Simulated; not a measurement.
Energy ranking of Zn4SO3 structures

The calculation used DFT PBE, scalar-relativistic, plane waves, PAW. All cells share a 420 eV cutoff and Γ-centred k meshes spaced at most about 0.3 Å⁻¹ (about 0.25 or finer for metals, 2π included). No spin polarisation.

The zero of energy is the elements' standard structures at the same level (O₂ as a molecule); no fitted shifts are applied.

Temperature and zero-point effects are left out. The comparison covers the computed candidates alone. Kohn–Sham gaps at this level usually fall short of measured ones. The zero gap of P-4m2, P3m1 may come from the functional, which often closes small gaps. The reference form of S is held partly by dispersion forces, which this level lacks.

Invented guesses were relaxed alike, and ends that match in structure were merged. ΔE counts from the first row. Coordination counts O or S atoms around Zn (for each partner element, those within 1.25 times its shortest distance or 1.15 times the sum of covalent radii, where it is the nearest in units of that sum or under 1.3; a plus sign parts groups by distance over the sum of covalent radii; a slash parts the counts of unlike sites). The ends were matched against large subsets of the Crystallography Open Database and the Materials Project, so a missing match doesn't prove that a structure is unreported.

| # | reached from | type and space group | atoms | Å³/atom | coordination | ΔE (meV/atom) | gap on mesh (eV) | in databases |
| --- | --- | --- | --- | --- | --- | --- | --- | --- |
| 1 | S and O ordered on zinc blende sites | P-4m2 (No. 115) | 8 | 14.0 | Zn 4 | 0 | 0.00 | no match |
| 2 | S and O ordered on zinc blende sites | P-43m (No. 215) | 8 | 14.0 | Zn 4 | 10 | 0.43 | no match |
| 3 | S and O ordered on wurtzite sites | P3m1 (No. 156) | 8 | 14.1 | Zn 4 | 26 | 0.00 | no match |
| 4 | S and O ordered on rock salt sites | P4/mmm (No. 123) | 8 | 12.0 | Zn 2+4/4+2 | 246 | 0.40 | no match |

The lowest: Space group P-4m2 (No. 115), tetragonal, a = 3.459 Å, c = 9.351 Å. Zn on its first site has 4 O at 2.02 Å; Zn on its second site is surrounded by 2 O at 2.04 Å and 2 S at 2.29 Å; around S lie 4 Zn at 2.29 Å; around O on a site of symmetry 2mm lie 4 Zn at 2.02–2.04 Å; O on a site of symmetry -4m2 is surrounded by 4 Zn at 2.02 Å. Its energy over the elements is −1.20 eV/atom. Whether it is stable depends on the other phases of the system, which aren't compared here. An observed structure of this formula, if there is one, may be missing.

```
Zn S O
1.0
     3.45884    0.00000    0.00000
     0.00000    3.45884    0.00000
     0.00000    0.00000    9.35065
Zn S O
4 1 3
Direct
  0.50000 0.00000 0.61166
  0.00000 0.50000 0.83917
  0.50000 0.00000 0.16083
  0.00000 0.50000 0.38834
  0.50000 0.50000 0.00000
  0.00000 0.00000 0.72386
  0.00000 0.00000 0.27614
  0.50000 0.50000 0.50000
```

The second: Space group P-43m (No. 215), cubic, a = 4.820 Å. Around Zn lie 3 O at 2.04 Å and 1 S at 2.26 Å; S is surrounded by 4 Zn at 2.26 Å; O is surrounded by 4 Zn at 2.04 Å. Counting O or S atoms around Zn, the first and the second both have Zn 4. Shaken at random and relaxed again, row 1 came back. Cells without such a test can be saddle points. Some types were kept out of the candidates beforehand, so the set may lack a known form.
